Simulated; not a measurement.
**Settings compared: AsF₃**

input.yaml:

```yaml
crystal:
  lattice:
    - [5.220216, 0.0, 0.0]
    - [-2.610108, 4.520841, 0.0]
    - [-2.610108, 1.506947, 4.681346]
  atoms:
    - { symbol: As, position: [0.0, 0.0, 0.0] }
    - { symbol: As, position: [0.5, 0.5, 0.5] }
    - { symbol: F, position: [0.8523, 0.3523, 0.75] }
    - { symbol: F, position: [0.6477, 0.75, 0.75] }
    - { symbol: F, position: [0.25, 0.1477, 0.75] }
    - { symbol: F, position: [0.1477, 0.6477, 0.25] }
    - { symbol: F, position: [0.3523, 0.25, 0.25] }
    - { symbol: F, position: [0.75, 0.8523, 0.25] }
  symmetry: { tolerance: 0.0003 }
kpoints:
  mp_grid: { grid: [4, 4, 4], shift: [0, 0, 0] }
magnetization:
  spin_polarized: false
scf:
  occupations: { method: fermi_dirac }
hamiltonian:
  pseudopotentials: { kind: paw }
  xc: pbesol
basis:
  ecutwfc: 420
output:
  forces: true
  stress: true
  eigenvalues: true
```

Launch command:

```bash
dft run input.yaml --threads 1 --pin off --max-ram 2560MiB --backend cpu --events-out ev --progress --plain --runs-dir out
```

Origin of the cell: a known structure type with other elements, at an estimated volume, so it need not be a known compound.

The smearing width isn't typed, so it takes its default of 0.1 eV.

Output of this run (shortened):

```
Pseudopotentials: kind: paw
Pseudopotential: As, paw, valence charge 15, recommended cutoff 420 eV (normal), As.paw
Pseudopotential: F, paw, valence charge 7, recommended cutoff 420 eV (normal), F.paw
Functional definition: PBEsol
  exchange = pbesol_x
  correlation = pbesol_c
Crystal: 8 atoms, lattice volume = 110.479 Å³
Basis set: ecut = 420 eV, 2151 PW (Γ), exchange–correlation on 72×72×80 points (8 copies of the dense FFT grid, shifted against one another)
Bands: 44, of which v1, the nominal top of the filled ones, is band 36 counted from 1 (35 counted from 0)
Symmetry: 12 space group operations
Space group: R-3c (ITA 167), of the structure as read, at distance tolerance 1.4e-3 Å
k-points: 13 of 64
[… 4 lines left out …]
Initial density: superposition of atomic densities (neutral atoms: chi_scale 0, normalization atom), corrected by the library's trained network
Functional: x = pbesol(κ = 0.804, μ = 0.123457), c = pbesol(β = 0.046)
SCF iter   1: F=—  HF=-14427.099319 eV  Δρ=1.70e-2  dr2=2.24e-1  defer=2
SCF iter   2: F=—  HF=-14427.036795 eV  Δρ=3.66e-3  dr2=5.63e-3  defer=18
SCF iter   3: F=—  HF=-14427.035765 eV  Δρ=1.24e-3  dr2=1.49e-3  defer=5
SCF iter   4: F=—  HF=-14427.035901 eV  Δρ=2.71e-4  dr2=9.03e-5  defer=5
SCF iter   5: F=—  HF=-14427.035913 eV  Δρ=8.64e-5  dr2=1.11e-5  defer=5
SCF iter   6: F=—  HF=-14427.035930 eV  Δρ=1.79e-5  dr2=3.82e-7  defer=5
SCF iter   7: F=-14427.035931 eV  HF=-14427.035931 eV  Δρ=4.95e-6  dr2=2.21e-8
SCF 1 converged in 7 iterations: F = -14427.035931 eV  dr2 = 2.21e-8
SCF converged after 7 iterations
Free energy (F): -14427.035931 eV
Harris-Foulkes:  -14427.035931 eV  (|F-HF|=8.18e-8)
Internal energy: -14427.035851 eV  (E = F + TS)
E sigma→0 (E₀):  -14427.035891 eV
Entropy (-TS):   -0.000080 eV (-0.010 meV/atom)
Fermi energy:    6.925446 eV
--- Per-component energies (eV) ---
  E_band       = -893.436372
  E_kinetic    = 1442.446430
  E_local      = -8117.138670  (includes V_loc(G=0)·N_el)
  E_nonlocal   = -892.970691
  E_hartree    = 3682.889917
  E_xc         = -629.171262
  E_vxc        = -766.388881  (∫ρ·V_xc dr)
  E_paw        = -4743.108201  (= ΣΔE_a)
  E_vpaw       = 74.832291  (= ΣTr[D̂ρ^β])
  E_aug_tail   = 0.012205  (compensation charges beyond the density's cutoff)
  E_ewald      = -5172.183092
  E_core_change = 2.187513  (= ΣΔE_core)
  E_smearing   = -0.000080  (= −TS)
  Σ components = -14427.035931   (vs F -14427.035931, Δ=0.00e0)
--- Forces (eV/Å), atoms counted from 1 ---
  atom   1  As     0.000000     0.000000     0.000000
  atom   2  As     0.000000     0.000000    -0.000000
  atom   3  F      0.246650     0.427210    -0.000000
  atom   4  F     -0.493300    -0.000000     0.000000
  atom   5  F      0.246650    -0.427210     0.000000
  atom   6  F     -0.246650    -0.427210     0.000000
  atom   7  F      0.493300     0.000000    -0.000000
  atom   8  F     -0.246650     0.427210    -0.000000
  max |Σ_I F_I| component: 1.11e-16 eV/Å
--- Stress (GPa, compression-positive) ---
       12.404671      -0.000000      -0.000000
       -0.000000      12.404671       0.000000
       -0.000000       0.000000      12.630944
  P = ⅓ Tr σ = 12.4801 GPa (124.801 kbar)
```

The same input was run again with these changes:

1. `hamiltonian.xc` pbesol → rpbe
2. `hamiltonian.xc` pbesol → revpbe
3. `scf.initial_density.chi_scale` default → 0.3; `hamiltonian.dispersion` default → d3bj
4. `crystal.atoms[0].symbol` As → ASx; `scf.max_iter` default → 75

| run | end | SCF iterations | P (GPa) | max force component (eV/Å) | moment (μB) | ΔE(σ→0) (meV/atom) |
| --- | --- | --- | --- | --- | --- | --- |
| base | converged | 7 | 12.48 | 0.493 | – | 0 |
| 1 | converged | 7 | 19.64 | 0.727 | – | – |
| 2 | converged | 7 | 18.91 | 0.698 | – | – |
| 3 | converged | 8 | 11.44 | 0.493 | – | – |
| 4 | input refused | 0 | – | – | – | – |

Energies are compared only where functional, datasets, charge and starting cell are the same.

Run 1: forces of this functional can be a tenth off on datasets made under PBE.
Run 2: forces of this functional can be a tenth off on datasets made under PBE.

The base run took 2 s on 1 thread of Intel(R) Xeon(R) 6975P-C (Granite Rapids) (shared host), peak memory 0.44 GiB, from the program's own first density.
